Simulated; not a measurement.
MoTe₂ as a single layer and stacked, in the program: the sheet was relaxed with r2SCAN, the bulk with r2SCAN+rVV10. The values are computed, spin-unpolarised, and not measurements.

- 2H monolayer: in-plane lattice: a = 3.561 Å, b = 3.561 Å, γ = 120.0°; thickness between the outer nuclei 3.58 Å. Mo has 6 Te at 2.73 Å; Te has 3 Mo at 2.73 Å.
- 2H-MoS2 type: it is hexagonal, P6_3/mmc (No. 194); conventional cell a = 3.542 Å, c = 14.177 Å, 25.67 Å³ an atom. Around Mo lie 6 Te at 2.72 Å; around Te lie 3 Mo at 2.72 Å.

Bulk gaps (eV; d direct, i indirect): 2H-MoS2 type: PBE 0.77 i (Γ → K–Γ (0.40)), r2SCAN 0.88 i (Γ → K–Γ (0.41)), HSE06 1.19 i (Γ → K–Γ (0.41)), PBE0 1.83 i (Γ → K–Γ (0.41)).

Q: What happens to the gap in the single layer?

A: PBE 1.05 d (K), r2SCAN 1.12 d (K), HSE06 1.45 d (K), PBE0 2.10 d (K) eV. With PBE that is +0.28 eV against 2H-MoS2 type. With r2SCAN that is +0.24 eV against 2H-MoS2 type. With HSE06 that is +0.26 eV against 2H-MoS2 type. With PBE0 that is +0.27 eV against 2H-MoS2 type.

Q: How does the in-plane lattice length compare?

A: 3.561 Å in the sheet, 3.542 Å in 2H-MoS2 type (the functionals differ).

Spin-orbit coupling is left out, which matters wherever the heavy atoms make up the band edges.

Where an edge lies off the special points, it is a point of the mesh or the k point where a search put PBE's edge or least direct gap, reused for the other functionals, whose own edges may lie a little apart; PBE's own value is read along its path and can be a few hundredths of an eV high.

The meshes of the hybrids are coarse, so their gaps aren't converged to the digits shown.

Time and hardware: 13 timed runs behind this (inputs of 3 to 6 atoms) took 8.6 s to 4.5 min of wall time each (median 57 s), on 4 threads of Arm Neoverse V1 or Intel Xeon Platinum 8259CL (Skylake/Cascade Lake). Of these: PBE band structure (2 runs), 8.6 to 13 s each; HSE06 single point (2 runs), 99 s to 4.5 min each. The times give a sense of scale, and aren't a controlled comparison. The hosts were shared, so the times are rough. The program was a development build.
